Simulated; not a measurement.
The cell of MnBr4 is invented: species swapped into a database cell of FeCl4 (Cmmm, No. 65), with Mn on the Fe sites and Br on the Cl sites. The dimensions are guesses.

```xyz
5
Lattice="4.0652 -4.8751 0.0000 4.0652 4.8751 0.0000 0.0000 0.0000 3.7043" Properties=species:S:1:pos:R:3 pbc="T T T"
Mn    4.0652    0.0000    1.8522
Br    4.0652   -2.2693    1.8522
Br    2.3054    0.0000    0.0000
Br    5.8249    0.0000    0.0000
Br    4.0652    2.2693    1.8522
```

These are results of DFT PBE, scalar-relativistic, plane waves, PAW, not measurements. Cutoff 420 eV, Gaussian smearing, Γ-centred meshes. Cell and atoms relax first on a coarse mesh, the cell is then made exact in the group found at 0.06 to 0.08 Å, and last on a converged mesh; the steps can't lower the symmetry of their start. Collinear spin, starting moments Mn 4.0 μB.

A guess keeps its type if space group and coordination stay and the shape of the cell changes little (axis ratios within about 15 %, angles within 6°); the volume may change.

Task: Does this structure survive the relaxation?

Result: It doesn't keep its type. The symmetry stays Cmmm (No. 65). The volume per atom grows by 12.1 %, from 29.4 to 32.9 Å³. The shortest distance goes from 2.27 Å (Mn–Br) to 2.39 Å (Mn–Br). Counting neighbours within 15 % of an atom's shortest distance, the start has Br 1/2, Mn 6 and the end Br 1/2, Mn 6. In detail, at the end Mn has 6 Br at 2.39–2.51 Å; Br on a site of symmetry 2mm is surrounded by 1 Mn at 2.39 Å; Br on a site of symmetry m2m has 2 Mn at 2.51 Å.

```cif
data_structure
_symmetry_space_group_name_H-M 'P 1'
_symmetry_Int_Tables_number 1
_cell_length_a 6.8360
_cell_length_b 6.8360
_cell_length_c 3.5934
_cell_angle_alpha 90.000
_cell_angle_beta 90.000
_cell_angle_gamma 101.388
_cell_volume 164.62
loop_
_atom_site_label
_atom_site_type_symbol
_atom_site_fract_x
_atom_site_fract_y
_atom_site_fract_z
_atom_site_occupancy
Mn1 Mn 0.50000 0.50000 0.50000 1
Br1 Br 0.77588 0.77588 0.50000 1
Br2 Br 0.66573 0.33427 0.00000 1
Br3 Br 0.33427 0.66573 0.00000 1
Br4 Br 0.22412 0.22412 0.50000 1
```

The zero of energy is the elements' standard structures at the same level; no fitted shifts are applied. The references include crystalline Br.

Task: At what energy does it end?

Result: −0.48 eV/atom. It lies below the elements, which doesn't yet make it stable against other compounds or structures.

The last run used collinear spin, a 6×6×8 mesh (in the run's order of axes) for its 5-atom cell and Gaussian smearing of 0.10 eV. Weakly bound directions are ill-defined at this level, which has no dispersion term. No Hubbard U is applied to the open shell of Mn. The reference form of Br is held partly by dispersion forces, which this level lacks. The magnetic state reached may not be the lowest. A structure relaxed within its symmetry needn't be a true minimum.

In counts of neighbours, a slash parts the counts of unlike sites.

Of two of the runs behind this (PBE cell relaxation; inputs of 5 atoms), the shorter needed 56 s of wall time and the longer 2.8 min, on 1 to 4 threads of Arm Neoverse N1. Launch command of the longer: `dft run input.yaml --threads 4 --pin off --max-ram 10240MiB --backend cpu --events-out ev --progress --plain --runs-dir out`. The hosts were shared, and the program was a development build.
